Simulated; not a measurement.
**CsCdF3: the cell at several levels of theory**

An exercise on one series of results from a longer session: the logs are not shown, and one member is left open.

Program: an electronic-structure code. PAW datasets, plane waves, zero pressure. Spin-unpolarised throughout. Whether this structure exists isn't addressed.

## The system as given

This is the cell as the run starts from it, not yet at rest; its lengths are not the crystal's.

It is cubic, Pm-3m (No. 221); a = 3.745 Å in the conventional setting, 10.50 Å³ an atom. Near Cs stand 12 F at 2.65 Å; near Cd stand 6 F at 1.87 Å; near F stand 2 Cd at 1.87 Å and 4 Cs at 2.65 Å.

Coordinates:

```cif
data_structure
_symmetry_space_group_name_H-M 'P 1'
_symmetry_Int_Tables_number 1
_cell_length_a 3.7445
_cell_length_b 3.7445
_cell_length_c 3.7445
_cell_angle_alpha 90.000
_cell_angle_beta 90.000
_cell_angle_gamma 90.000
_cell_volume 52.50
loop_
_atom_site_label
_atom_site_type_symbol
_atom_site_fract_x
_atom_site_fract_y
_atom_site_fract_z
_atom_site_occupancy
Cs1 Cs 0.00000 0.00000 0.00000 1
Cd1 Cd 0.50000 0.50000 0.50000 1
F1 F 0.50000 0.50000 0.00000 1
F2 F 0.50000 0.00000 0.50000 1
F3 F 0.00000 0.50000 0.50000 1
```

Set-up of the first run:

input.yaml reads:

```yaml
crystal:
  lattice:
    - [3.74453562, 0.0, 0.0]
    - [0.0, 3.74453562, 0.0]
    - [0.0, 0.0, 3.74453562]
  atoms:
    - { symbol: Cs, position: [0.0, 0.0, 0.0] }
    - { symbol: Cd, position: [0.5, 0.5, 0.5] }
    - { symbol: F, position: [0.5, 0.5, 0.0] }
    - { symbol: F, position: [0.5, 0.0, 0.5] }
    - { symbol: F, position: [0.0, 0.5, 0.5] }
kpoints:
  mp_grid: { grid: [6, 6, 6] }
hamiltonian:
  xc: pbe
scf:
  occupations: { method: fermi_dirac, width: 0.02 }
relax:
  f_tol: 0.005
  cell: {}
```

Launch:

```
dft run input.yaml --threads 4 --pin off --max-ram 7372MiB --backend cpu --events-out ev --progress --plain --runs-dir out
```

Among the steps run: PBE: cell and atoms; r2SCAN: cell and atoms; PBEsol: cell and atoms; Relaxation with LDA.

One of the session's tables, all rows but one given; the rest of the session is left out.

| level | a (Å) | volume (Å³/atom) |
| --- | --- | --- |
| PBE | ? | ? |
| r2SCAN | 4.476 | 17.939 |
| PBEsol | 4.462 | 17.765 |
| LDA | 4.380 | 16.805 |

Estimate the missing values for PBE.

**Answer.** a (Å): 4.553; volume (Å³/atom): 18.880. In the column «a (Å)» it is the highest.

What this shows: From the start to the first minimum the volume moved by +79.8 %. The volume runs from LDA (least) to PBE (most), a spread of 12.4 %, or 4.0 % in length if all axes shared it alike.

Wall-clock times with 5 atoms in the input: PBEsol relaxation, 9.3 s; LDA relaxation, 9.3 s; r2SCAN relaxation, 12 s; PBE relaxation, 20 s. They ran on 4 threads of Intel Xeon at 2.7 GHz. Each time covers all that its run computed. The hosts were shared with other jobs. The program was a development build.
